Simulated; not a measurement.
## Tl2TeBr6 — ⁸¹Br nuclear quadrupole resonance

Cell: a structure deposited in the COD whose atoms were relaxed with PBE, the cell held.

Space group P4/mnc (No. 128); a = 7.4680, c = 10.6820 Å.

| site | Wyckoff | site symmetry | x | y | z |
| --- | --- | --- | --- | --- | --- |
| Tl | 4d | 2.22 | 0.0000 | 0.5000 | 0.2500 |
| Te | 2a | 4/m.. | 0.0000 | 0.0000 | 0.0000 |
| Br7 | 4e | 4.. | 0.0000 | 0.0000 | 0.2543 |
| Br11 | 8h | m.. | 0.2052 | 0.3013 | 0.0000 |

One atom of each set is listed.

All values are calculated (DFT, r2SCAN, plane waves and PAW, scalar-relativistic, 500 eV cutoff, Γ-centred 4×4×3 k-points, Fermi–Dirac smearing 0.02 eV), not measured.

⁸¹Br: I = 3/2, Q = 257.9 mb (year-2017 value). Static lattice, zero field.

(1) Predict the zero-field ⁸¹Br lines of each site.

(2) And for Br-79 (I = 3/2, Q = 308.7 mb) on Br11?

## Answers

(1) For I = 3/2 there is one line, ν = (|C_Q|/2)(1 + η²/3)^½.

```csv
site,atoms,V_zz (10²¹ V/m²),C_Q (MHz),η,line frequencies (MHz)
Br7,4,34.7,216,0.00,108.0
Br11,8,34.9,218,0.06,109.0
```

(2) C_Q scales with Q to 261 MHz, with lines at 130.4 MHz.

An axis of threefold or higher order runs through Br7, so V_zz lies along it and η is zero. At Br11 V_zz points along its bond to Te (within 1°).

Without spin–orbit coupling the gradients at and beside Te can be off by some per cent, at some sites by more.

The run behind this (18 atoms in its input) took 87 s (wall time) on one thread of Intel Xeon Platinum 8488C (Sapphire Rapids). The command was `dft run input.yaml --threads 1 --pin off --max-ram 3072MiB --backend cpu --events-out ev --progress --plain --runs-dir out`. The host was shared, so the time is rough. The program was a development build.
